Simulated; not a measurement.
Method: DFT PBE, scalar-relativistic, plane waves, PAW. Several structures of Sn5As3 were relaxed, and the powder pattern of one of them was computed from 10° to 70° in 2θ (λ = 1.5406 Å; lines under 1 % are left out).

Cu Kα1 powder pattern (kinematic, no thermal factors).
| 2θ (°) | relative intensity |
| --- | --- |
| 14.99 | 1 |
| 21.26 | 1 |
| 26.12 | 4 |
| 30.25 | 100 |
| 43.31 | 74 |
| 51.27 | 2 |
| 53.73 | 26 |
| 62.91 | 12 |

Question: Which structure gives it?
A.

Space group Pm-3m (No. 221). a = 5.905 Å, b = 5.905 Å, c = 5.905 Å, α = 90.00°, β = 90.00°, γ = 90.00°
```tsv
atom	site	symmetry	x	y	z
Sn	1a	m-3m	0.0000	0.0000	0.0000
Sn	3d	4/mm.m	0.5000	0.0000	0.0000
Sn	1b	m-3m	0.5000	0.5000	0.5000
As	3c	4/mm.m	0.5000	0.0000	0.5000
```

B.

Space group Pmmm (No. 47). a = 3.982 Å, b = 4.710 Å, c = 10.718 Å, α = 90.00°, β = 90.00°, γ = 90.00°
```
atom  site  symmetry       x       y       z
  Sn    1c       mmm  0.0000  0.0000  0.5000
  Sn    1a       mmm  0.0000  0.0000  0.0000
  Sn    1f       mmm  0.5000  0.5000  0.0000
  Sn    2r       mm2  0.0000  0.5000  0.7197
  As    2s       mm2  0.5000  0.0000  0.7928
  As    1h       mmm  0.5000  0.5000  0.5000
```

C.

Space group P4/mmm (No. 123). a = 3.654 Å, b = 3.654 Å, c = 14.932 Å, α = 90.00°, β = 90.00°, γ = 90.00°
| atom | site | symmetry | x | y | z |
| --- | --- | --- | --- | --- | --- |
| Sn | 2g | 4mm | 0.0000 | 0.0000 | 0.8523 |
| Sn | 2g | 4mm | 0.0000 | 0.0000 | 0.3879 |
| Sn | 1c | 4/mmm | 0.5000 | 0.5000 | 0.0000 |
| As | 2h | 4mm | 0.5000 | 0.5000 | 0.2350 |
| As | 1d | 4/mmm | 0.5000 | 0.5000 | 0.5000 |

Answer: A. Its strongest line, at 2θ = 30.25°, has d = λ/(2 sin θ) = 2.952 Å and is the (2 0 0) reflection of the conventional Pm-3m cell with a = 5.905 Å. The others have their strongest lines at 33.9° (B); 34.3° (C).

The cells needn't be stable.
